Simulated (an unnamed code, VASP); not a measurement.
## TlH in VASP and in the unnamed code

```xyz
2
Lattice="0.0000 3.0220 3.0220 3.0220 0.0000 3.0220 3.0220 3.0220 0.0000" Properties=species:S:1:pos:R:3 pbc="T T T"
Tl    0.0000    0.0000    0.0000
H     1.5110    1.5110    1.5110
```

The cell comes from a database or a generator and needn't be the stable form of this composition.

Alike in both runs: task single point; functional PBE; k mesh 6 × 6 × 6; occupations gaussian, width 0.05 eV; no spin polarisation.

|  | VASP | unnamed code |
| --- | --- | --- |
| version | VASP 6.6.1 | unnamed code |
| potentials or method | VASP PAW PBE potentials, release 64 (Tl_d, H) | scalar-relativistic, plane waves, PAW |
| plane-wave cutoff (eV) | 520 | 420 |
| valence electrons in the cell | 14 | 14 |

```csv
,VASP,unnamed code,unnamed code less VASP
gap on the k mesh at the Fermi level (eV),none,none,-
pressure (GPa),-2.4,-2.3,+0.05
```

A gap of «none» marks a metal or a gap that the smearing closes. The functional is the same, so the differences come from potentials, cutoffs and numerics.

Spin-orbit coupling is left out, which matters for the levels of Tl.
